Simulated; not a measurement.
A generator proposed this cell of CdHgTe2.

```
Cd Hg Te
1.0
     4.38934    0.00000    0.00000
    -2.19467    3.80128    0.00000
     0.00000    0.00000    7.20219
Cd Hg Te
1 1 2
Direct
  0.66667 0.33333 0.50036
  0.33333 0.66667 0.00036
  0.33333 0.66667 0.37464
  0.66667 0.33333 0.87464
```

Computed with DFT PBE, scalar-relativistic, plane waves, PAW. Cutoff 420 eV; k points 6×6×4 on the computed 4-atom cell (Γ-centred); Gaussian smearing, width 0.10 eV; no spin polarisation.

The zero of energy is the elements' standard structures at the same level; no fitted shifts are applied. The references include crystalline Hg.

Q: What does a single point on this coarse mesh give?

A: The pressure is 11.0 GPa (the mean over three directions, positive in compression), the largest force is 0.16 eV/Å, and the energy is −0.12 eV/atom against the elements. The shortest distance is 2.69 Å.

Q: Is it a good guess?

A: A fair one: relaxing gains about 0.19 eV/atom (the start's value is from the coarse mesh, so the gain is rough) in 9 ionic steps and ends at −0.31 eV/atom on the finer mesh. The symmetry stays P3m1 (No. 156). The volume per atom grows by 21.7 %, from 30.0 to 36.6 Å³. The shortest distance goes from 2.69 Å (Cd–Te and Hg–Te) to 2.87 Å (Cd–Te). Conventional cell: a = 4.688 Å, c = 7.684 Å. Cd has 4 Te at 2.87–2.88 Å; Hg is surrounded by 4 Te at 2.88–2.89 Å; Te on its first site is surrounded by 3 Cd at 2.87 Å and 1 Hg at 2.89 Å; 1 more site not described.

The last run used a 12×12×6 mesh (in the run's order of axes) for its 4-atom cell and Gaussian smearing of 0.10 eV. Spin–orbit coupling, which can matter for Hg and Te, is left out. The reference form of Te is held partly by dispersion forces, which this level lacks. The relaxation can't lower the symmetry of the start, and the grade says only how near the guess is to its own end. A structure relaxed within its symmetry needn't be a true minimum.

Wall time of the runs with 4 atoms in the input, where recorded: PBE single point, 5.7 s; PBE cell relaxation (2 runs), 32 s to 1.9 min each. They ran on one thread of Intel Xeon 6975P-C (Granite Rapids). Launch command: `dft run input.yaml --threads 1 --pin off --max-ram 2560MiB --backend cpu --events-out ev --progress --plain --runs-dir out`. Each time covers all that its run computed. The hosts were shared, so the times are rough. The program was a development build.
